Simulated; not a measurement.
Two free-standing sheets computed with a PAW code: CdF2 (1T monolayer, relaxed with r2SCAN, a = 3.504 Å); PdS2 (1T monolayer, relaxed with r2SCAN, a = 3.513 Å). Levels count from the vacuum; they are Kohn-Sham or hybrid levels of free sheets, without interface dipoles, strain from stacking or quasiparticle shifts. No magnetic order and no zero-point or thermal terms; whether a cell exists isn't addressed.

```
    level  CdF2 valence top (eV)  CdF2 conduction bottom (eV)  PdS2 valence top (eV)  PdS2 conduction bottom (eV)
      PBE                  -8.66                        -4.72                  -6.29                        -5.06
   r2SCAN                  -9.10                        -4.46                  -6.58                        -5.20
    HSE06                 -10.13                        -4.13                  -6.80                        -5.01
HSE06+SOC                 -10.09                        -4.13                  -6.75                        -5.01
     PBE0                 -10.54                        -3.77                  -7.15                        -4.72
```

Q: Work out the band offsets of the pair with HSE06+SOC.

A: Valence offset: -6.75 − (-10.09) = 3.34 eV, with PdS2 on top. Conduction offset: |-4.13 − (-5.01)| = 0.88 eV, with PdS2 lower.

Q: Which type of alignment is that, and where do carriers collect?

A: Type I: both edges of PdS2 lie inside the gap of CdF2, so electrons and holes collect in PdS2. All levels in the table give this type.

Q: What is the lattice mismatch?

A: (3.513 − 3.504)/3.504 = +0.3 %, small enough for a commensurate stack with little strain.

Q: Do the edges of CdF2 straddle the water redox levels at pH 0, −4.44 and −5.67 eV?

A: The conduction bottom, -4.13 eV, lies 0.31 eV above H⁺/H₂, and the valence top, -10.09 eV, 4.42 eV below O₂/H₂O: yes, before overpotentials and solvation.

Only the levels marked +SOC include spin-orbit coupling.

Where an edge lies off the special points, it is a point of the mesh or the k point where a search put PBE's edge or least direct gap, reused for the other functionals, whose own edges may lie a little apart; PBE's own value is read along its path and can be a few hundredths of an eV high.

The meshes of the hybrids are coarse, so their gaps aren't converged to the digits shown.

Run times: 14 timed runs behind this (inputs of 3 atoms) needed 4.6 s to 2.6 min of wall time each (median 25 s), on 2 threads of AMD EPYC 7R13 (Zen 3), plus one NVIDIA H100 GPU for 10 of the runs. Of these: PBE band structure (2 runs), 4.6 to 5 s each on 2 threads; r2SCAN relaxation (2 runs), 11 to 34 s each on one NVIDIA H100 GPU, with 2 threads; PBE relaxation (2 runs), 23 to 25 s each on one NVIDIA H100 GPU, with 2 threads; PBE0 single point (2 runs), 35 to 50 s each on one NVIDIA H100 GPU, with 2 threads. Each time covers all that its run computed. The hosts were shared, so the times are rough. The program was a development build.
